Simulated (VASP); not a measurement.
A run of VASP 6.6.1 is set up as follows.

Contents of INCAR:

```
ALGO = Fast ; DIPOL = 0.5 0.5 0.500
EDIFF = 1E-6 ; ENCUT = 520
GGA = PE ; IDIPOL = 3
ISIF = 2 ; ISMEAR = 0
IVDW = 12 ; LASPH = True
LCHARG = False ; LDIPOL = True
LREAL = False ; LWAVE = False
NBANDS = 19 ; NELM = 60
PREC = Accurate ; SIGMA = 0.02
```

Contents of KPOINTS:

```
k-points
0
Gamma
  12 12 1
```

File POSCAR:

```
TiTe2
1.0
    3.8494256000      0.0000000000      0.0000000000
   -1.9247128000      3.3337003596      0.0000000000
    0.0000000000      0.0000000000     32.0000000000
Ti Te
1 2
Direct
    0.0000000000      0.0000000000      0.5000000000
    0.3333333333      0.6666666667      0.5564675725
    0.3333333333      0.6666666667      0.4435324275
```

Potentials or basis: VASP PAW PBE potentials, release 64 (Ti_sv, Te).

The run is started by

```sh
$ cat potpaw_PBE.64/Ti_sv/POTCAR potpaw_PBE.64/Te/POTCAR > POTCAR
$ mpirun -np 1 vasp_std > vasp.out
```

Question: Estimate the band gap on the k mesh.

Answer: 0.32 eV, indirect (least direct gap 0.68 eV).

Question: What does it give for the largest force?

Answer: 0.553 eV/Å.

Question: Predict the dispersion energy per atom.

Answer: -0.323 eV.

Forces on the atoms (eV/Å):
```
Ti   0.000  0.000  0.000
Te   0.000  0.000 -0.553
Te   0.000  0.000  0.553
```

Caveat: spin-orbit coupling is left out, which moves the levels of the heavy elements.

Cost: the PBE+D3(BJ) single point behind this (3 atoms in its input) took 7.4 min on one MPI rank of Intel Xeon Platinum 8488C (Sapphire Rapids). The host was shared with other jobs.
